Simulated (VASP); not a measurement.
# AlAs in VASP: one cell, several levels of theory, part 2 of 2

VASP 6.6.1, plane waves, PAW. The steps go on from the part before.

## Step 3: r2SCAN

Input file INCAR:

```
ENCUT = 520.000000
SIGMA = 0.010000
EDIFF = 1.00e-07
ALGO = Normal
METAGGA = R2SCAN
PREC = Accurate
IBRION = -1
ISIF = 2
ISMEAR = 0
NBANDS = 11
NELM = 120
NSW = 0
LASPH = .TRUE.
LCHARG = .FALSE.
LWAVE = .FALSE.
LREAL = .FALSE.
```

Input file KPOINTS:

```
KPOINTS created by Atomic Simulation Environment
0
Gamma
8 8 8
0 0 0
```

Input file KPOINTS_OPT:

```
special points
7
Reciprocal
0.0000000000 0.0000000000 0.0000000000 1
-0.5000000000 -0.5000000000 0.0000000000 1
-0.3750000000 -0.3750000000 0.2500000000 1
-0.3750000000 0.0000000000 0.3750000000 1
0.0000000000 0.0000000000 0.5000000000 1
-0.5000000000 -0.2500000000 0.2500000000 1
0.0000000000 0.5000000000 0.5000000000 1
```

Input file POSCAR:

```
Al As
 1.0000000000000000
     0.0283892464000000    2.8389246378999999    2.8389246378999999
     2.8389246378999999    0.0283892464000000    2.8389246378999999
     2.8389246378999999    2.8389246378999999    0.0283892464000000
 Al  As
   1   1
Cartesian
  0.0041395093027424  0.0041395093027424  0.0041395093027424
  1.4224201212472576  1.4224201212472576  1.4224201212472574
```

On the command line:

```console
mpirun -np 1 vasp_std
```

Printed to the terminal (iteration lines stand in OSZICAR):

```text
POSCAR found type information on POSCAR AlAs
 POSCAR found :  2 types and       2 ions
 -----------------------------------------------------------------------------
|                                                                             |
|                                                                             |
|     You enforced a specific xc type in the INCAR file but a different       |
|     I HOPE YOU KNOW WHAT YOU ARE DOING!                                     |
|                                                                             |
 -----------------------------------------------------------------------------

 LDA part: xc-table for (None), standard interpolation
 POSCAR, INCAR and KPOINTS ok, starting setup
 FFT: planning ... GRIDC
 FFT: planning ... GRID_SOFT
 FFT: planning ... GRID
 WAVECAR not read
 entering main loop
 Start KPOINTS_OPT (optional k-point list driver)
k-point batch [1-7\7]
```

OSZICAR:

```text
N       E                     dE             d eps       ncg     rms          rms(c)
DAV:   1     0.444886224094E+00    0.44489E+00   -0.29688E+03  1430   0.555E+02
DAV:   2    -0.228883291050E+02   -0.23333E+02   -0.22149E+02  1759   0.915E+01
DAV:   3    -0.239224073470E+02   -0.10341E+01   -0.10326E+01  1840   0.190E+01
DAV:   4    -0.239304538296E+02   -0.80465E-02   -0.80459E-02  1610   0.198E+00
DAV:   5    -0.239306175540E+02   -0.16372E-03   -0.16372E-03  1775   0.276E-01    0.440E+00
DAV:   6    -0.226818708115E+02    0.12487E+01   -0.63265E-01  1568   0.354E+00    0.255E+00
DAV:   7    -0.226845036158E+02   -0.26328E-02   -0.18466E-01  1565   0.200E+00    0.104E+00
DAV:   8    -0.226906453519E+02   -0.61417E-02   -0.11728E-02  1765   0.679E-01    0.194E-01
DAV:   9    -0.226904987595E+02    0.14659E-03   -0.13949E-03  1673   0.163E-01    0.132E-01
DAV:  10    -0.226905390235E+02   -0.40264E-04   -0.12548E-04  1697   0.858E-02    0.410E-02
DAV:  11    -0.226905357964E+02    0.32271E-05   -0.97289E-06  1612   0.150E-02    0.199E-02
DAV:  12    -0.226905366838E+02   -0.88738E-06   -0.36931E-06  1652   0.831E-03    0.435E-03
DAV:  13    -0.226905369654E+02   -0.28169E-06   -0.48868E-07  1591   0.299E-03    0.611E-04
DAV:  14    -0.226905369321E+02    0.33368E-07   -0.17678E-08   874   0.869E-04
   1 F= -.22690537E+02 E0= -.22690537E+02  d E =-.248228E-38
       N       E                     dE             ncg
DAV:   1     0.103542889605E+04   -0.16928E+04      154
DAV:   2     0.886048047366E+03   -0.14938E+03      207
DAV:   3     0.880267705852E+03   -0.57803E+01      227
DAV:   4     0.880239385269E+03   -0.28321E-01      198
DAV:   5     0.880238830941E+03   -0.55433E-03      194
DAV:   6     0.880238814247E+03   -0.16694E-04      194
DAV:   7     0.880238813641E+03   -0.60669E-06      203
DAV:   8     0.880238813622E+03   -0.19095E-07      162
```

From OUTCAR:

```text
k-points           NKPTS =     65   k-points in BZ     NKDIM =     65   number of bands    NBANDS=     11

   NELECT =       8.0000    total number of electrons

   dimension x,y,z NGX =    30 NGY =   30 NGZ =   30
   dimension x,y,z NGXF=    60 NGYF=   60 NGZF=   60

  energy-cutoff  :      520.00
  volume of cell :       45.07
      direct lattice vectors                 reciprocal lattice vectors
     0.028389246  2.838924638  2.838924638    -0.178787132  0.177016962  0.177016962
     2.838924638  0.028389246  2.838924638     0.177016962 -0.178787132  0.177016962
     2.838924638  2.838924638  0.028389246     0.177016962  0.177016962 -0.178787132

 k-points in reciprocal lattice and weights: KPOINTS created by Atomic Simulation Env
   0.00000000  0.00000000  0.00000000       0.002
   0.12500000  0.00000000 -0.00000000       0.012
   0.25000000  0.00000000 -0.00000000       0.012
   0.37500000  0.00000000 -0.00000000       0.012
   0.50000000  0.00000000 -0.00000000       0.006
   0.12500000  0.12500000  0.00000000       0.012
   0.25000000  0.12500000  0.00000000       0.023
   0.37500000  0.12500000  0.00000000       0.023
[... 57 more k-points ...]

 E-fermi :   3.8512

 k-point     1 :       0.0000    0.0000    0.0000
  band No.  band energies     occupation
      1      -8.6372      2.00000
      2       3.6277      2.00000
      3       3.7628      2.00000
      4       3.7628      2.00000
      5       6.4634      0.00000
      6       8.3384      0.00000
      7       8.4998      0.00000
      8       8.4998      0.00000
      9      13.2518      0.00000
     10      13.2518      0.00000
     11      13.5040      0.00000

 k-point     2 :       0.1250    0.0000   -0.0000
  band No.  band energies     occupation
      1      -8.4743      2.00000
      2       2.3586      2.00000
      3       3.4808      2.00000
      4       3.5905      2.00000
      5       7.0834      0.00000
      6       8.6524      0.00000
      7       8.7947      0.00000
      8       8.9825      0.00000
      9      12.6231      0.00000
     10      12.6772      0.00000
     11      14.2224      0.00000

 k-point     3 :       0.2500    0.0000   -0.0000
  band No.  band energies     occupation
      1      -8.0216      2.00000
      2       0.3190      2.00000
      3       3.1571      2.00000
      4       3.2480      2.00000
      5       6.8428      0.00000
      6       9.0183      0.00000
      7       9.1250      0.00000
      8      10.8568      0.00000
      9      12.4987      0.00000
     10      12.6512      0.00000
     11      13.8957      0.00000

 k-point     4 :       0.3750    0.0000   -0.0000
  band No.  band energies     occupation
      1      -7.4347      2.00000
      2      -1.3184      2.00000
      3       2.8980      2.00000
      4       2.9723      2.00000
      5       6.4808      0.00000
      6       8.8924      0.00000
      7       8.9709      0.00000
      8      12.0867      0.00000
      9      13.8313      0.00000
     10      14.1035      0.00000
     11      14.3800      0.00000

 k-point     5 :       0.5000    0.0000   -0.0000
  band No.  band energies     occupation
      1      -7.1201      2.00000
      2      -1.9942      2.00000
      3       2.8038      2.00000
      4       2.8717      2.00000
      5       6.3458      0.00000
      6       8.7640      0.00000
      7       8.8403      0.00000
      8      12.1025      0.00000
      9      15.7565      0.00000
     10      16.0791      0.00000
     11      16.2517      0.00000

 k-point     6 :       0.1250    0.1250    0.0000
  band No.  band energies     occupation
      1      -8.4215      2.00000
      2       2.4001      2.00000
      3       3.1596      2.00000
      4       3.2573      2.00000
      5       7.7223      0.00000
      6       7.8812      0.00000
      7       9.2525      0.00000
      8       9.3351      0.00000
      9      11.6256      0.00000
     10      13.5440      0.00000
     11      14.6142      0.00000

 k-point     7 :       0.2500    0.1250    0.0000
  band No.  band energies     occupation
      1      -8.0646      2.00000
      2       0.8572      2.00000
      3       2.7475      2.00000
      4       2.8904      2.00000
      5       7.4845      0.00000
      6       8.4861      0.00000
      7       9.8507      0.00000
      8       9.9208      0.00000
      9      11.8929      0.00000
     10      13.6100      0.00000
     11      15.2375      0.00000

 k-point     8 :       0.3750    0.1250    0.0000
  band No.  band energies     occupation
      1      -7.5081      2.00000
      2      -0.7987      2.00000
      3       2.3775      2.00000
      4       2.5297      2.00000
      5       7.2067      0.00000
      6       8.7812      0.00000
      7       9.8381      0.00000
      8      10.5773      0.00000
      9      13.5723      0.00000
     10      14.6642      0.00000
     11      15.0515      0.00000

 k-point     9 :       0.5000    0.1250    0.0000
  band No.  band energies     occupation
      1      -7.0579      2.00000
      2      -1.7941      2.00000
      3       1.9903      2.00000
      4       2.5384      2.00000
      5       7.0752      0.00000
      6       8.6411      0.00000
      7       9.4680      0.00000
      8      12.2807      0.00000
      9      13.9242      0.00000
     10      15.8512      0.00000
     11      16.3048      0.00000

 k-point    10 :      -0.3750    0.1250   -0.0000
  band No.  band energies     occupation
      1      -7.1635      2.00000
      2      -1.5752      2.00000
      3       1.8501      2.00000
      4       2.7831      2.00000
      5       7.1964      0.00000
      6       8.7707      0.00000
      7       9.2704      0.00000
      8      12.2942      0.00000
      9      13.4538      0.00000
     10      14.4393      0.00000
     11      16.1945      0.00000

 k-point    11 :      -0.2500    0.1250    0.0000
  band No.  band energies     occupation
      1      -7.7001      2.00000
      2      -0.2986      2.00000
      3       2.0342      2.00000
      4       3.1722      2.00000
      5       7.5168      0.00000
      6       9.0693      0.00000
      7       9.1967      0.00000
      8      10.7458      0.00000
      9      11.8115      0.00000
     10      14.3772      0.00000
     11      15.4981      0.00000

 k-point    12 :      -0.1250    0.1250    0.0000
  band No.  band energies     occupation
      1      -8.2115      2.00000
      2       1.3069      2.00000
      3       2.6572      2.00000
      4       3.5085      2.00000
      5       7.6622      0.00000
      6       8.6290      0.00000
      7       8.8307      0.00000
      8      10.0528      0.00000
      9      11.6602      0.00000
     10      13.1015      0.00000
     11      15.3122      0.00000

 k-point    13 :       0.2500    0.2500    0.0000
  band No.  band energies     occupation
      1      -7.8165      2.00000
      2       0.5041      2.00000
      3       2.2746      2.00000
      4       2.3879      2.00000
      5       6.7056      0.00000
      6       7.9721      0.00000
      7      11.0819      0.00000
      8      11.1555      0.00000
      9      11.9003      0.00000
     10      14.4205      0.00000
     11      16.9664      0.00000

 k-point    14 :       0.3750    0.2500   -0.0000
  band No.  band energies     occupation
      1      -7.3488      2.00000
      2      -0.5636      2.00000
      3       1.7377      2.00000
      4       1.9908      2.00000
      5       6.5920      0.00000
      6       7.9965      0.00000
      7      10.9897      0.00000
      8      11.5796      0.00000
      9      14.1630      0.00000
     10      15.4260      0.00000
     11      17.0057      0.00000

 k-point    15 :       0.5000    0.2500    0.0000
  band No.  band energies     occupation
      1      -6.8831      2.00000
      2      -1.4250      2.00000
      3       0.9302      2.00000
      4       1.9911      2.00000
      5       6.6198      0.00000
      6       9.4761      0.00000
      7      10.7214      0.00000
      8      11.2057      0.00000
      9      14.8293      0.00000
     10      15.9491      0.00000
     11      17.4549      0.00000

 k-point    16 :      -0.3750    0.2500    0.0000
  band No.  band energies     occupation
      1      -6.8094      2.00000
      2      -1.5139      2.00000
      3       0.4926      2.00000
      4       2.2730      2.00000
      5       6.9346      0.00000
      6      10.1368      0.00000
      7      10.7477      0.00000
      8      11.9546      0.00000
      9      13.0345      0.00000
     10      13.4297      0.00000
     11      17.2700      0.00000

[... the tables of k-points 17 to 65 left out ...]

  Total        0.3242495      0.3242495      0.3242495     -0.1692234     -0.1692234     -0.1692234
  in kB       11.5255536     11.5255536     11.5255536     -6.0151020     -6.0151020     -6.0151020
  external PRESSURE =      11.5255536 kB  Pullay stress =       0.0000000 kB

 POSITION                                       TOTAL-FORCE (eV/Angst)
 -----------------------------------------------------------------------------------
      0.00414      0.00414      0.00414         0.000048      0.000048      0.000048
      1.42242      1.42242      1.42242        -0.000048     -0.000048     -0.000048
 -----------------------------------------------------------------------------------
    total drift:                               -0.000326     -0.000326     -0.000326

  FREE ENERGIE OF THE ION-ELECTRON SYSTEM (eV)
  ---------------------------------------------------
  free  energy   TOTEN  =       -22.6905369321 eV

  energy  without entropy=      -22.6905369321  energy(sigma->0) =      -22.69053693
```

Wall time 2.7 min (1 MPI rank of Intel Xeon Platinum 8488C, shared host); peak memory 0.19 GiB.

The levels at the points of KPOINTS_OPT are read from vasprun.xml.

Near the gap, in eV above the top of the last filled band v; c is the band after it:

```tsv
point	v−1	v	c	c+1
Γ	0.00	0.00	2.70	4.58
X	-2.36	-2.24	1.73	2.65
U	-3.58	-1.86	2.64	5.30
K	-3.55	-1.97	2.51	5.52
L	-0.96	-0.89	2.58	5.00
W	-3.33	-2.94	4.67	6.11
```

r2SCAN gives an indirect gap of 1.73 eV, from Γ to X; the least direct gap is 2.70 eV. Pressure: 1.15 GPa; the forces vanish within 0.01 eV/Å.

## Step 4: Summary

This closing draws on all 2 parts.

| level | gap (eV) | pressure (GPa) |
| --- | --- | --- |
| PBE | 1.37 | 3.26 |
| r2SCAN | 1.73 | 1.15 |

**Reading.** The gap spans 1.37 eV (PBE) to 1.73 eV (r2SCAN). The pressure is highest with PBE (3.3 GPa) and lowest with r2SCAN (1.2 GPa), which orders the cells that they would relax to.
